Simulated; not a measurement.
Level of theory: DFT PBE, scalar-relativistic, plane waves, PAW. Settings: cutoff 420 eV, Γ-centred meshes spaced at most about 0.3 Å⁻¹, and about 0.25 Å⁻¹ or finer for metals (2π included), Gaussian smearing. No spin polarisation.

All energies are static (0 K, no zero-point motion).

Two relaxed structures of Ge2Sb:

A.

```xyz
3
Lattice="3.9541 0.0000 0.0000 0.0000 3.9541 0.0000 0.0000 0.0000 4.7193" Properties=species:S:1:pos:R:3 pbc="T T T"
Ge    0.0000    1.9771    2.3597
Ge    1.9771    0.0000    2.3597
Sb    0.0000    0.0000    0.0000
```

B.

```xyz
3
Lattice="3.2868 0.0000 0.0000 -1.6434 2.8465 0.0000 0.0000 0.0000 7.2761" Properties=species:S:1:pos:R:3 pbc="T T T"
Ge    0.0000    1.8976    4.6583
Ge    1.6434    0.9488    2.6179
Sb    0.0000    0.0000    0.0000
```

Task: Which form is favoured at zero pressure, and by what margin per atom?

Result: A is lower, by 43 meV/atom. A has space group P4/mmm (No. 123), 24.6 Å³/atom and no gap on its mesh; B has Ge and Sb ordered on fcc sites, space group P-3m1 (No. 164), 22.7 Å³/atom and no gap. Counting all near atoms (for each partner element, those within 1.25 times its shortest distance or 1.15 times the sum of covalent radii, where it is the nearest in units of that sum or under 1.3; the shortest distance is added where it is long for a bond), A has Ge 8, Sb 8 from 3.1 Å and B has Ge 12, Sb 12 from 3.2 Å. The lower one is the more open, so pressure narrows the difference. Even the lower one lies +0.30 eV/atom against the reference forms of the elements (uncorrected), so neither is stable at this level. In A, around Ge lie 4 Ge at 2.80 Å and 4 Sb at 3.08 Å; Sb has 8 Ge at 3.08 Å. In B, Ge is surrounded by 3 Ge at 2.79 Å, 3 Sb at 3.23 Å and 6 Ge at 3.29 Å; around Sb lie 6 Ge at 3.23 Å and 6 Sb at 3.29 Å. Both come from invented guesses. Shaken at random and relaxed again, A falls into a cell with space group Cmcm (No. 63), 16 meV/atom lower, so it is a saddle point or a shallow minimum. The lowest form computed isn't among them: it has space group P-3m1 (No. 164), 23.1 Å³/atom and lies 115 meV/atom below the best shown.

These runs have no spin–orbit coupling, which can matter for Sb. Cells without such a test can be saddle points. Some candidate types were left out of the draw beforehand, so a known form may be missing.
